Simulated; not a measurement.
The calculation used DFT PBE, scalar-relativistic, plane waves, PAW. Cutoff 420 eV, Γ-centred meshes of about 0.25 Å⁻¹ or finer for metals and 0.3 Å⁻¹ for insulators (2π included), Gaussian smearing. No spin polarisation.

Temperature and zero-point effects are left out.

Compare these two cells of TlPtN, each relaxed at this level.

A.

```yaml
crystal:
  lattice:
    - [1.83670, -4.43519, 0.00000]
    - [1.83670, 4.43519, 0.00000]
    - [0.00000, 0.00000, 8.68821]
  atoms:
    - { symbol: Tl, position: [0.23906, 0.76094, 0.25000] }
    - { symbol: Tl, position: [0.76094, 0.23906, 0.75000] }
    - { symbol: Pt, position: [0.50000, 0.50000, 0.00000] }
    - { symbol: Pt, position: [0.50000, 0.50000, 0.50000] }
    - { symbol: N, position: [0.00000, 0.00000, 0.00000] }
    - { symbol: N, position: [0.00000, 0.00000, 0.50000] }
```

B.

```yaml
crystal:
  lattice:
    - [4.15504, 0.00000, 0.00000]
    - [0.00000, 4.15504, 0.00000]
    - [0.00000, 0.00000, 7.72085]
  atoms:
    - { symbol: Tl, position: [0.00000, 0.00000, 0.79615] }
    - { symbol: Tl, position: [0.00000, 0.00000, 0.20385] }
    - { symbol: Pt, position: [0.50000, 0.50000, 0.16701] }
    - { symbol: Pt, position: [0.50000, 0.50000, 0.83299] }
    - { symbol: N, position: [0.50000, 0.50000, 0.42620] }
    - { symbol: N, position: [0.50000, 0.50000, 0.57380] }
```

**Question.** Which form is favoured at zero pressure, and by what margin per atom?

**Answer.** B is lower, by 187 meV/atom. A has space group Cmcm (No. 63), 23.6 Å³/atom and no gap on its mesh; B has space group P4/mmm (No. 123), 22.2 Å³/atom and no gap. Counting N atoms around Pt and Tl (those within 1.25 times the shortest such distance or 1.15 times the sum of covalent radii; a plus sign parts nearer from farther groups; the shortest distance is added where it is long for a bond), A has Tl 2+4 from 3.0 Å, Pt 2 and B has Tl 4+4 from 3.4 Å, Pt 1. B holds N–N pairs as short as in free N₂ molecules (shortest 1.14 Å); in A the shortest N–N distance is 3.67 Å. The denser one is the lower, and pressure would at first widen the difference. Even the lower one lies +0.18 eV/atom against the reference forms of the elements (uncorrected), so neither is stable at this level. In A, Tl has 2 N at 3.04 Å, 2 Pt at 3.17 Å, 4 Pt at 3.55 Å, 4 N at 3.67 Å and 2 Tl at 3.67 Å; around Pt lie 2 N at 1.84 Å, 2 Tl at 3.17 Å and 4 Tl at 3.55 Å; around N lie 2 Pt at 1.84 Å, 2 Tl at 3.04 Å, 4 Tl at 3.67 Å and 2 N at 3.67 Å. In B, Tl is surrounded by 4 Pt at 2.95 Å, 1 Tl at 3.15 Å and 4 N at 3.40 Å; Pt has 1 N at 2.00 Å, 1 Pt at 2.58 Å and 4 Tl at 2.95 Å; N has 1 N at 1.14 Å, 1 Pt at 2.00 Å, 1 Pt at 3.14 Å and 4 Tl at 3.40 Å. Both come from trial cells of a structure search.

Spin–orbit coupling, which can matter for Pt and Tl, is left out. Trial moments fell under 0.15 μB along the way in Cmcm and P4/mmm; another start might hold them. Cells relaxed within their symmetry can be saddle points.

Wall time of the runs, where recorded: PBE single point (4 runs, 6 atoms), 21 to 41 s each on one thread; PBE cell relaxation (2 runs, 6 atoms), 2.2 to 3.9 min each on one thread; PBE phonon run, 7.5 min on 3 threads. They ran on Arm Neoverse V1. Launch command of the longest: `dft run input.yaml --threads 3 --pin off --max-ram 7680MiB --backend cpu --events-out ev --progress --plain --runs-dir out`. This isn't a like-for-like benchmark. The hosts were shared with other jobs. The program was a development build.
